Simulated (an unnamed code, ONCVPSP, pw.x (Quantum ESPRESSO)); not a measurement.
antimony (Sb): does the ONCV potential hold in the solid?

ONCVPSP 4.0.1.1 (patched build) input, shortened (lines: element, Z, core and valence counts, functional; n l f; lmax; l rc ep ncon nbas qcut; lloc lpopt rc5 dvloc0; l nproj debl; icmod fcfact rcfact), PBEsol, scalar-relativistic:

```
  Sb 51.00    8    3  -116133      upf
    1    0    2.00
    2    0    2.00
    2    1    6.00
    3    0    2.00
    3    1    6.00
    3    2   10.00
    4    0    2.00
    4    1    6.00
    4    2   10.00
    5    0    2.00
    5    1    2.00
    2
    0    1.85    0.00    3    6    3.30
    1    2.45    0.00    4    8    3.70
    2    1.45    0.00    3    7   11.70
    4    5    1.45    0.00
    0    1    1.70
    1    1    1.10
    2    2    2.60
    0    0.00    0.00
```

Atomic tests: cutoffs needed: 44 Ha and 51 Ha (the cutoffs (Ha) at which the residual kinetic energy of the hardest occupied pseudo-wave falls to 1 and 0.1 mHa per electron); ghost test: ghosts flagged at negative energy: s at -85.3 eV; GHOST(+) flagged for p at 3.5 eV; a true bound ghost makes a file unfit for plane-wave use; largest excitation error: -17 meV (all-electron minus pseudo) for 4d10 5s2 5p0, out of 4 test configurations.

Crystal test: bcc Sb in pw.x 7.5, no spin, 12³ k-points, Fermi–Dirac smearing 0.01 Ry, cutoffs 120/480 Ry. The reference is all-electron LAPW (unnamed code) with the same functional, mesh and smearing; V0 and B0 come from Birch–Murnaghan fits to the pressures at five volumes. Errors are pseudo minus all-electron; Δ is the rms difference of the E(V) curves that follow from these fits, minima aligned, over ±6 % about the mean V0. Mesh and smearing are coarse, so the numbers serve the comparison and aren't converged zero-temperature values; the lattice is a test structure that the element need not adopt.

```json
{"V (Å³/atom)": "24.649", "P all-electron (GPa)": "4.16", "P pseudo (GPa)": "-5.04"}
{"V (Å³/atom)": "25.297", "P all-electron (GPa)": "1.99", "P pseudo (GPa)": "-5.72"}
{"V (Å³/atom)": "25.946", "P all-electron (GPa)": "0.11", "P pseudo (GPa)": "-6.28"}
{"V (Å³/atom)": "26.595", "P all-electron (GPa)": "-1.53", "P pseudo (GPa)": "-6.73"}
{"V (Å³/atom)": "27.243", "P all-electron (GPa)": "-2.95", "P pseudo (GPa)": "-7.09"}
```

All-electron: a0 = 3.732 Å (V0 = 25.99 Å³/atom), B0 = 69.6 GPa.

Pseudopotential: mean pressure error (GPa): -6.52. The pressure does not cross zero within the volumes sampled, so no fit is given. This is a poor potential for the solid. The generator flags a localised state at positive energy (p at 4 eV). Note: ghosts flagged at negative energy: s at -85.3 eV; GHOST(+) flagged for p at 3.5 eV. A true bound ghost makes a file unfit for plane-wave use.

At the middle volume, how do free energy and pressure move when the wave cutoff is lowered (ecutrho kept at four times it)?

| cutoff (Ry) | shift of F (meV/atom) | shift of P (GPa) |
| --- | --- | --- |
| 54 | +8543.4 | -204.35 |
| 72 | +998.1 | -39.19 |
| 96 | +22.5 | -1.68 |

The run at the middle volume (72 k-points, 11 iterations) took about 2.8 min on one core of a shared host (Neoverse-N1, 64 threads, 124 GiB, load 51).
